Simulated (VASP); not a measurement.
# VASP inputs for GeSe (strained rocksalt)

INCAR

```
LCHARG = .FALSE.
LASPH = .TRUE.
NELM = 120
NSW = 0
ISIF = 2
IBRION = -1
ALGO = Normal
METAGGA = R2SCAN
ISMEAR = -1
PREC = Accurate
ENCUT = 520
LWAVE = .FALSE.
EDIFF = 1E-7
LREAL = .FALSE.
SIGMA = 0.02
NBANDS = 17
```

KPOINTS

```
KPOINTS created by Atomic Simulation Environment
0
Gamma
8 8 8
0 0 0
```

KPOINTS_OPT

```
special points
8
Reciprocal
0.0000000000 0.0000000000 0.0000000000 1
0.5000000000 0.0000000000 0.5000000000 1
0.6250000000 0.2500000000 0.6250000000 1
0.3750000000 0.3750000000 0.7500000000 1
0.5000000000 0.5000000000 0.5000000000 1
0.5000000000 0.2500000000 0.7500000000 1
-0.0139160000 0.0124510000 0.4994300000 1
-0.0244140000 -0.0206710000 -0.5000000000 1
```

POSCAR

```
Ge Se
 1.0000000000000000
     0.0000000000000000    2.8108905653999998    2.7265638485000001
     2.8108905653999998    0.0000000000000000    2.7265638485000001
     2.8108905653999998    2.8108905653999998    0.0000000000000000
 Ge  Se
   1   1
Cartesian
  0.0000000000000000  0.0000000000000000  0.0000000000000000
  2.8108905653999994  2.8108905653999994  2.7265638485000001
```

VASP ran with the recommended PBE PAW datasets (20 valence electrons in the cell).

Problem. What does this run give?

Solution. gap between bands v and c 0.04 eV; least direct gap 0.14 eV; pressure 2.0 GPa.

Band v is the last that the valence electrons fill when counted band by band, and c is the next. Levels in eV from the top of v:

| point | v−1 | v | c | c+1 |
| --- | --- | --- | --- | --- |
| Γ | -2.71 | -2.71 | 3.88 | 3.88 |
| X | -4.99 | -4.56 | 2.89 | 5.49 |
| K | -4.30 | -3.62 | 3.54 | 3.73 |
| L | -2.54 | 0.00 | 0.19 | 0.34 |
| W | -6.20 | -1.34 | 0.97 | 5.64 |

Timing: the r2SCAN single point behind this (2 atoms in its input) took 2.1 min of wall time on one MPI rank of Intel Xeon Platinum 8488C. Launch command: `mpirun -np 1 vasp_std`. The host was shared with other jobs.
